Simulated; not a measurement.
# YbSi2 (AlB2 type): exact exchange against the cheap answer (a further series), part 3 of 3

How far do hybrid functionals move YbSi2 (AlB2 type) from its cheap description, and at what price?

DFT at several levels, plane waves, PAW. The steps go on from the part before.

### Step 4. HSE06 form (fraction 0.3)

File input.yaml:

```yaml
crystal:
  lattice:
    - [3.9458968781, 1.0e-10, 0.0]
    - [-1.9729484391, 3.4172469371, 0.0]
    - [0.0, 0.0, 3.7192682528]
  atoms:
    - { symbol: Yb, position: [0.0, 0.0, 0.0] }
    - { symbol: Si, position: [0.3333333333, 0.6666666667, 0.5] }
    - { symbol: Si, position: [0.6666666667, 0.3333333333, 0.5] }
basis:
  ecutwfc: 420
  ecutrho_ratio: 4
kpoints:
  mp_grid: { grid: [6, 6, 6] }
hamiltonian:
  xc: { preset: hse06, exx: { coeff: 0.3, omega: 0.20787 } }
scf:
  occupations: { method: gaussian, width: 0.05 }
  n_extra_bands: 10
output:
  forces: true
  stress: true
  eigenvalues: true
  populations: true
  hubbard: { sites: [{ species: Yb, l: f }] }
  dos: { projected: true, de: 0.02 }
```

On the command line:

```bash
dft run input.yaml --threads 4 --pin off --max-ram 6144MiB --backend cpu --events-out ev --progress --plain --runs-dir out
```

What it wrote:

```text
Warning: output.stress: scf.convergence.dr2_threshold = 1e-7 eV (the SCF's general default) is looser than the 3e-10 eV advised for a printed stress (1e-10 eV for each atom of the cell: 3). What an SCF threshold leaves in a stress goes as its square root, and in the free energy as the threshold itself, and one threshold admits the most on a small cell: of the crystals measured, under no hybrid functional and no lock of the moments, on runs that ended without the residual-converged pass, on stresses that held no estimate of that error, the worst erred by over 100 MPa in a component at 1e-7 eV an atom and by under 5 at 1e-10. Set scf.convergence.dr2_threshold to 3e-10 eV or tighter. The threshold is an SCF's pass mark: one that does not reach it within its budget of iterations ends unconverged, or closes short of it on a stop that the run arms, and scf.convergence.dr2_threshold's page says what that costs each kind of run
Warning: output.stress: scf.exx.energy_threshold = 1e-6 eV is looser than the 3e-8 eV advised for a stress under a hybrid functional (1e-8 eV for each atom of the cell: 3). Every SCF of the exchange loop can meet its threshold on dr2 while the loop round them stops early: no threshold on dr2 bounds what that leaves in the stress. Set scf.exx.energy_threshold to 3e-8 eV or tighter. The threshold is the loop's pass mark: a loop that does not reach it within its budget of cycles ends unconverged, and scf.exx.energy_threshold's page has the law
Warning: RAYON_NUM_THREADS=4 ignored (pool sized by the plan → 4); use --threads N
Yb: projections on atomic orbitals take those of the free atom [Kr 4d10] 4f14 5s2 5p6 5d0 6s2, of charge +0.00 (hamiltonian.pseudopotentials.projection_atoms); the dataset's partial waves leave at most 1.5e-4 of an orbital's norm unspanned inside its sphere
scf.n_extra_bands = 10 over 16 filled bands (N_el = 32.0): the run solves 26 bands
Engine: dft, aarch64-unknown-linux-gnu
Pseudopotentials: kind: paw
Pseudopotential: Yb, paw, valence charge 24, recommended cutoff 420 eV (normal), Yb.paw
Pseudopotential: Si, paw, valence charge 4, recommended cutoff 420 eV (normal), Si.paw
Functional definition: unnamed
  parameter a_1 = 0.3
  parameter omega_1 = 0.20787/angstrom
  exchange = pbe_x + (-a_1)*pbe_x_sr(omega_1) + a_1*exact_x_sr(omega_1)
  correlation = pbe_c
Crystal: 3 atoms, lattice volume = 50.151 Å³
Basis set: ecut = 420 eV, 997 PW (Γ), exchange–correlation on 54×54×50 points (8 copies of the dense FFT grid, shifted against one another)
Bands: 26, of which v1, the nominal top of the filled ones, is band 16 counted from 1 (15 counted from 0)
Symmetry: 24 space group operations
Space group: P6/mmm (ITA 191), of the structure as read, at distance tolerance 3.7e-5 Å
k-points: 28 of 216
Non-local potential: Yb, projectors of the file, l = 0: 3, l = 1: 2, l = 2: 2, l = 3: 3
Non-local potential: Si, projectors of the file, l = 0: 2, l = 1: 2, l = 2: 2
PAW form: soft (Blöchl's): semilocal exchange-correlation on the pseudo side does not see the compensation charge
PAW frozen core: Yb, regenerated for the run's functional, and the local potential with it (the file was generated under x = pbe(κ = 0.804, μ = 0.2195149727645171), c = pbe(β = 0.06672455060314922))
PAW frozen core: Si, regenerated for the run's functional, and the local potential with it (the file was generated under x = pbe(κ = 0.804, μ = 0.2195149727645171), c = pbe(β = 0.06672455060314922))
PAW one-centre angular grid: Yb, 590 points (default); XC on 64 Gauss nodes
PAW one-centre angular grid: Si, 110 points (default); XC on 64 Gauss nodes
Initial density: superposition of atomic densities (neutral atoms: chi_scale 0, normalization atom), corrected by the library's trained network
Initial wavefunctions: pseudopotential atomic-orbital guess
Functional: x = pbe(κ = 0.804, μ = 0.2195149727645171), c = pbe(β = 0.06672455060314922), warm-up for x = pbe(κ = 0.804, μ = 0.2195149727645171) + 0.3 (exact − pbe) at short range (hse, ω = 0.20787 Å⁻¹), c = pbe(β = 0.06672455060314922)
SCF iter   1: F=—  HF=-15067.880727 eV  |F-HF|=—  |Δ(HF+E_count)|=         —  Δρ=1.12e-2  dr2=6.86e-2  ethr=1.77e-3  ⟨swp⟩=7.4  Hψ=3296  notcnv=0
preconditioner: auto → none  [insulator: Δε(μ)=0.098 eV  Ē_g=12.558 eV  σ=0.050 eV  W_gap=0.77  n_scr=20 (ndim 8)  ℏωp=28.7 eV  f_vac=0.000  D(μ)=0.79/eV (n_scr^D=2)]
SCF iter   2: F=—  HF=-15067.872625 eV  |F-HF|=—  |Δ(HF+E_count)|=   8.10e-3  Δρ=3.58e-3  dr2=7.17e-3  ethr=2.14e-4  ⟨swp⟩=3.5  Hψ=1500  notcnv=0  defer=8
iter 3 solved again at ethr=2.17e-7 eV; its pass at ethr=2.24e-5 eV (dr2=6.94e-5 eV) is discarded
SCF iter   3: F=—  HF=-15067.872136 eV  |F-HF|=—  |Δ(HF+E_count)|=   4.89e-4  Δρ=3.35e-4  dr2=4.43e-5  ethr=2.17e-7  ⟨swp⟩=4.5  Hψ=3326  notcnv=0  defer=1
eigensolver tolerance schedule: the retry pair's looser diagonalisation over-reported the residual by 0.57 of it (diagonalisation noise at 0.57 of the residual, at the tolerance the schedule requests for it); recorded, not acted on — ethr = c·dr2/N_el stays at c = 1.0e-1
SCF iter   4: F=—  HF=-15067.872145 eV  |F-HF|=—  |Δ(HF+E_count)|=   8.51e-6  Δρ=9.03e-5  dr2=2.01e-6  ethr=1.38e-7  ⟨swp⟩=2.2  Hψ=1194  notcnv=0  defer=1
SCF iter   5: F=—  HF=-15067.872147 eV  |F-HF|=—  |Δ(HF+E_count)|=   1.95e-6  Δρ=1.36e-5  dr2=6.42e-8  ethr=6.29e-9  ⟨swp⟩=3.9  Hψ=1600  notcnv=0
SCF iter   6: F=—  HF=-15067.872147 eV  |F-HF|=—  |Δ(HF+E_count)|=   1.35e-8  Δρ=4.16e-6  dr2=9.86e-9  ethr=2.01e-10  ⟨swp⟩=4.3  Hψ=1696  notcnv=0
SCF iter   7: F=—  HF=-15067.872147 eV  |F-HF|=—  |Δ(HF+E_count)|=   3.65e-9  Δρ=1.50e-6  dr2=8.48e-10  ethr=3.08e-11  ⟨swp⟩=3.1  Hψ=1307  notcnv=0
SCF iter   8: F=-15067.872147 eV  HF=-15067.872147 eV  |F-HF|=2.73e-11  |Δ(HF+E_count)|=  1.58e-10  Δρ=1.89e-7  dr2=1.01e-11  ethr=2.65e-12  ⟨swp⟩=3.4  Hψ=1405  notcnv=0
SCF 1 converged in 8 iterations: F = -15067.872147 eV  dr2 = 1.01e-11
Initial density: handed on by an earlier stage of this run
Initial wavefunctions: those handed on with the density
Functional: x = pbe(κ = 0.804, μ = 0.2195149727645171) + 0.3 (exact − pbe) at short range (hse, ω = 0.20787 Å⁻¹), c = pbe(β = 0.06672455060314922)
Exchange kernel: α = 0.3000, screened, ω = 0.2079 Å⁻¹, Wigner–Seitz truncation, v(0) = 1046.6012 eV·Å³, q-mesh 6×6×6, nearest image of the exchange supercell L = 22.32 Å, pair-density grid 20×20×18, without the augmentation charges, whose exchange is taken in its separable form by FFT convolution over the k-point mesh (sized by the pseudopotential files, 24×24×25 at the most), smooth part of the exact exchange by density-matrix convolution
Frozen-core exchange: fock
iter 1 solved again at ethr=5.66e-3 eV; its pass at ethr=1.00e-1 eV (dr2=1.81e0 eV) is discarded
[... 1 line left out ...]
preconditioner: auto → none  [insulator: Δε(μ)=0.069 eV  Ē_g=15.856 eV  σ=0.050 eV  W_gap=0.56  n_scr=20 (ndim 8)  ℏωp=28.7 eV  f_vac=0.000  D(μ)=1.05/eV (n_scr^D=8)]
[... 1 line left out ...]
preconditioner: auto → Kerker (q_TF=auto, 2.531 Å⁻¹)  [metal: Δε(μ)=0.056 eV  Ē_g=13.250 eV  σ=0.050 eV  W_gap=0.49  n_scr=20 (ndim 8)  ℏωp=28.7 eV  f_vac=0.000  D(μ)=1.64/eV (n_scr^D=8)]
[... 11 lines left out ...]
SCF 2 stopped early in 13 iterations: F = -15067.145813 eV  dr2 = 2.68e-5
hybrid outer 1: dexx = +5.197e-2 eV, tail = 6.61e-4 eV
Exchange kernel: α = 0.3000, screened, ω = 0.2079 Å⁻¹, Wigner–Seitz truncation, v(0) = 1046.6012 eV·Å³, q-mesh 6×6×6, nearest image of the exchange supercell L = 22.32 Å, pair-density grid 20×20×18, without the augmentation charges, whose exchange is taken in its separable form by FFT convolution over the k-point mesh (sized by the pseudopotential files, 24×24×25 at the most), smooth part of the exact exchange by density-matrix convolution
Frozen-core exchange: fock
SCF iter   1: F=—  HF=-15067.143208 eV  |F-HF|=—  |Δ(HF+E_count)|=         —  Δρ=3.43e-4  dr2=2.31e-5  ethr=1.03e-5  ⟨swp⟩=3.7  Hψ=1731  notcnv=0
preconditioner: auto → none  [insulator: Δε(μ)=0.103 eV  Ē_g=14.612 eV  σ=0.050 eV  W_gap=0.74  n_scr=20 (ndim 8)  ℏωp=28.7 eV  f_vac=0.000  D(μ)=0.91/eV (n_scr^D=2)]
SCF iter   2: F=—  HF=-15067.143208 eV  |F-HF|=—  |Δ(HF+E_count)|=   5.96e-7  Δρ=1.68e-4  dr2=6.81e-6  ethr=6.12e-8  ⟨swp⟩=4.1  Hψ=1627  notcnv=0
SCF iter   3: F=—  HF=-15067.143216 eV  |F-HF|=—  |Δ(HF+E_count)|=   8.55e-6  Δρ=1.05e-4  dr2=5.08e-6  ethr=1.25e-8  ⟨swp⟩=3.8  Hψ=1418  notcnv=0
SCF iter   4: F=—  HF=-15067.143215 eV  |F-HF|=—  |Δ(HF+E_count)|=   1.09e-6  Δρ=8.44e-6  dr2=8.56e-8  ethr=1.25e-8  ⟨swp⟩=2.8  Hψ=1229  notcnv=0  defer=2
SCF iter   5: F=—  HF=-15067.143216 eV  |F-HF|=—  |Δ(HF+E_count)|=   3.37e-7  Δρ=1.20e-5  dr2=5.86e-8  ethr=1.07e-10  ⟨swp⟩=4.6  Hψ=2513  notcnv=0  defer=3
SCF iter   6: F=—  HF=-15067.143216 eV  |F-HF|=—  |Δ(HF+E_count)|=   1.20e-8  Δρ=1.22e-5  dr2=6.97e-8  ethr=1.07e-10  ⟨swp⟩=3.4  Hψ=1276  notcnv=0  defer=12
SCF iter   7: F=-15067.143216 eV  HF=-15067.143216 eV  |F-HF|=1.46e-9  |Δ(HF+E_count)|=   8.01e-9  Δρ=1.49e-6  dr2=2.23e-9  ethr=1.07e-10  ⟨swp⟩=4.0  Hψ=1487  notcnv=0  defer=3
SCF 3 converged in 7 iterations: F = -15067.143216 eV  dr2 = 2.23e-9
  Residual-converged pass: ⟨swp⟩=3.7  Hψ=1562  notcnv=0  max |occ|·‖R‖ = 2.3e-6 eV (tolerance 2.4e-6 eV)  dr2=2.18e-9  dr2_onsite=2.97e-10  max |Δocc| = 5.1e-12
hybrid outer 2: dexx = +1.229e-5 eV, tail = 4.13e-6 eV, Δε = 1.91e-2 eV (about 2.02e-3 eV left of the loop's levels)
Exchange kernel: α = 0.3000, screened, ω = 0.2079 Å⁻¹, Wigner–Seitz truncation, v(0) = 1046.6012 eV·Å³, q-mesh 6×6×6, nearest image of the exchange supercell L = 22.32 Å, pair-density grid 20×20×18, without the augmentation charges, whose exchange is taken in its separable form by FFT convolution over the k-point mesh (sized by the pseudopotential files, 24×24×25 at the most), smooth part of the exact exchange by density-matrix convolution
Frozen-core exchange: fock
SCF iter   1: F=—  HF=-15067.143218 eV  |F-HF|=—  |Δ(HF+E_count)|=         —  Δρ=1.00e-5  dr2=7.00e-8  ethr=6.45e-8  ⟨swp⟩=3.5  Hψ=1499  notcnv=0
preconditioner: auto → none  [insulator: Δε(μ)=0.103 eV  Ē_g=14.613 eV  σ=0.050 eV  W_gap=0.74  n_scr=20 (ndim 8)  ℏωp=28.7 eV  f_vac=0.000  D(μ)=0.91/eV (n_scr^D=2)]
SCF iter   2: F=—  HF=-15067.143218 eV  |F-HF|=—  |Δ(HF+E_count)|=   5.24e-8  Δρ=2.19e-5  dr2=1.99e-7  ethr=2.01e-10  ⟨swp⟩=4.1  Hψ=1851  notcnv=0  defer=1
SCF iter   3: F=-15067.143218 eV  HF=-15067.143218 eV  |F-HF|=6.84e-9  |Δ(HF+E_count)|=   4.48e-8  Δρ=3.54e-6  dr2=5.17e-9  ethr=2.01e-10  ⟨swp⟩=4.0  Hψ=1677  notcnv=0  defer=1
SCF 4 converged in 3 iterations: F = -15067.143218 eV  dr2 = 5.17e-9
  Residual-converged pass: ⟨swp⟩=3.4  Hψ=1445  notcnv=0  max |occ|·‖R‖ = 2.4e-6 eV (tolerance 2.4e-6 eV)  dr2=5.24e-9  dr2_onsite=4.59e-9  max |Δocc| = 1.0e-11
hybrid outer 3: dexx = +2.970e-8 eV, tail = 2.33e-8 eV, Δε = 9.37e-4 eV (about 2.24e-4 eV left of the loop's levels), ΔF = 1.30e-16 eV/Å (tail 1.66e-16)
hybrid SCF converged: 3 outer / 23 inner (+8 warm-up), last move |dexx| = 2.97e-8 eV, tail = 2.33e-8 eV
Stability not checked: this state was not tested for a lower state beside it, because the functional holds exact exchange (a hybrid, or Hartree-Fock), whose exchange loop this test does not read (fock_operator; see scf.lower_state_search)
Free energy (F): -15067.143218 eV
Frozen-core exchange: fock
Harris-Foulkes:  -15067.143218 eV  (|F-HF|=6.84e-9)
Internal energy: -15067.142079 eV  (E = F + TS)
E sigma→0 (E₀):  -15067.142648 eV
Entropy (-TS):   -0.001139 eV (-0.380 meV/atom)
Fermi energy:    13.924756 eV
--- Per-component energies (eV) ---
  E_band       = 96.791272
  E_kinetic    = 445.254684
  E_local      = -6337.870808  (includes V_loc(G=0)·N_el)
  E_nonlocal   = 588.462977
  E_hartree    = 2830.207935
  E_xc         = -214.324443
  E_vxc        = -231.433867  (∫ρ·V_xc dr)
  E_exx        = -130.863058  (= α·E_x^exact, valence–valence)
  E_paw        = -8304.003873  (= ΣΔE_a)
  E_vpaw       = 233.694699  (= ΣTr[D̂ρ^β])
  E_aug_tail   = 0.000015  (compensation charges beyond the density's cutoff)
  E_ewald      = -3945.971798
  E_core_change = 1.966289  (= ΣΔE_core)
  E_smearing   = -0.001139  (= −TS)
  E_closure    = 0.000001  (closes the sum)
  Σ components = -15067.143218   (vs F -15067.143218, Δ=0.00e0)
--- Forces (eV/Å), atoms counted from 1 ---
  atom   1  Yb    -0.00000000     0.00000000     0.00000000
  atom   2  Si     0.00000000     0.00000000     0.00000000
  atom   3  Si    -0.00000000    -0.00000000     0.00000000
  max |Σ_I F_I| component: 2.78e-17 eV/Å
--- Stress (GPa, compression-positive) ---
       10.298091       0.000000       0.000000
        0.000000      10.298091       0.000000
        0.000000       0.000000      12.911667
  P = ⅓ Tr σ = 11.1693 GPa (111.693 kbar)
--- Band table (eV; the first three rows and the last of 28) ---
  k-point 0: bands = ["-39.8181", "-10.8837", "-10.7559", "-10.7559", "-0.8811", "9.7216", "9.7216", "11.0518", "11.4407", "11.6635", "11.6635", "11.9045", "11.9286", "11.9286", "12.6119", "13.0684", "13.8556", "15.7271", "15.7271", "19.4302", "19.4302", "19.8574", "20.9816", "20.9816", "21.2630", "23.2550"]
  k-point 1: bands = ["-39.8159", "-10.9874", "-10.7463", "-10.7463", "-0.5289", "9.4807", "9.8764", "9.8764", "11.5197", "11.6934", "11.6934", "11.8949", "11.9054", "12.0047", "12.0047", "14.0354", "14.8086", "14.8086", "15.2680", "19.0586", "19.0586", "20.2369", "20.8702", "20.8702", "21.1698", "25.4814"]
  k-point 2: bands = ["-39.8116", "-11.1843", "-10.7268", "-10.7268", "0.3018", "7.2759", "10.1999", "10.1999", "11.6674", "11.7874", "11.7874", "11.8030", "11.9072", "12.2671", "12.2671", "13.6197", "13.6197", "14.5942", "16.9310", "16.9310", "18.0196", "18.4295", "23.5877", "23.5877", "24.0938", "25.8894"]
  k-point 27: bands = ["-39.8006", "-11.1429", "-10.8920", "-10.8920", "3.2665", "3.2665", "7.9700", "10.3565", "10.3565", "11.7767", "11.8227", "11.8525", "11.8525", "11.9331", "11.9400", "11.9400", "15.8751", "18.2900", "18.2900", "19.2780", "21.5648", "21.5648", "22.1724", "23.6567", "23.6567", "28.1974"]
--- Löwdin populations: 3 sites ---
  site symbol       q [e]
     0     Yb     24.3863
     1     Si      3.7457
     2     Si      3.7457
  spilling = 0.003826 (of n_electrons = 32.000000)
--- Occupation matrices: 1 shell (Löwdin-built; ε = 2.00e-2, provisional) ---
  Yb0 f_4F: site group D6h (6/mmm)
  Yb0 f_4F -      Tr n = 6.9353  λ = 0.982 0.982 0.992 0.993 0.994 0.994 0.997  [7× z3 0.14 E1u(0.29)]
  Tr n, λ and their labels are of the run-group-symmetrised matrices; stabiliser: 48 of 48 elements of G0×{1,Θ} (closed), max defect 5.8e-15 at τ = 4.2e-3
```

It took 27 s on 4 threads of Arm Neoverse V1, shared host; peak memory 1.7 GiB.

This gives: volume 16.717 Å³/atom, pressure 11.17 GPa, no gap.

The density of states, summed over windows 1 eV wide (Fermi level at zero):

```
from  to  total  Yb 4f  Si 3p  Yb 5d
  -7  -6   0.60   0.01   0.42   0.08
  -6  -5   1.39   0.03   1.08   0.15
  -5  -4   1.12   0.05   0.87   0.14
  -4  -3   0.85   0.08   0.57   0.14
  -3  -2   8.60   7.42   0.66   0.41
  -2  -1   6.95   6.15   0.43   0.32
  -1   0   0.83   0.11   0.27   0.35
   0   1   0.83   0.05   0.32   0.20
   1   2   1.37   0.05   0.55   0.33
   2   3   1.03   0.01   0.36   0.34
   3   4   1.57   0.01   0.35   0.62
   4   5   1.54   0.01   0.34   0.50
   5   6   1.78   0.00   0.43   0.73
```

The projection uses the shells of the potentials' files: it has no valence p orbitals on Yb, so such weight is missing from the shares.

### Step 5. The sweep

What follows sums up all 3 parts.

| level | exact exchange | gap on the mesh (eV) | change of gap (eV) | pressure (GPa) | wall time | CPU time |
| --- | --- | --- | --- | --- | --- | --- |
| PBE (earlier series) | 0.00 | metal | 0 | 9.3 | 1.1 s | 3.7 s |
| HSE06 | 0.25 | metal | 0 | 10.9 | 26 s | 91 s |
| ωPBEh | 0.25 | metal | 0 | 10.5 | 25 s | 89 s |
| HSE06 form (fraction 0.3) | 0.30 | metal | 0 | 11.2 | 27 s | 95 s |

Changes count from PBE. Times are on 4 threads of Arm Neoverse V1, shared host; the hybrid runs also made densities of states.

Every hybrid shown leaves the cell metallic on this mesh. The pressure spans 9.3 to 11.2 GPa, negative where a level wants a smaller cell on this coarse mesh, whose own error is in all of them. «metal» means no gap on the mesh; bands that overlap can still move apart without opening one. The median run with exact exchange took 25 times the CPU time of the cheap one. Gaps are over this coarse mesh alone, and total energies of different levels can't be compared. Spin polarisation wasn't allowed in this run. The program warned that the SCF threshold is loose for the stress of this hybrid run. For a metal under a hybrid functional this mesh is coarse. Spin–orbit coupling is left out, though the cell holds Yb; it splits the 4f levels.
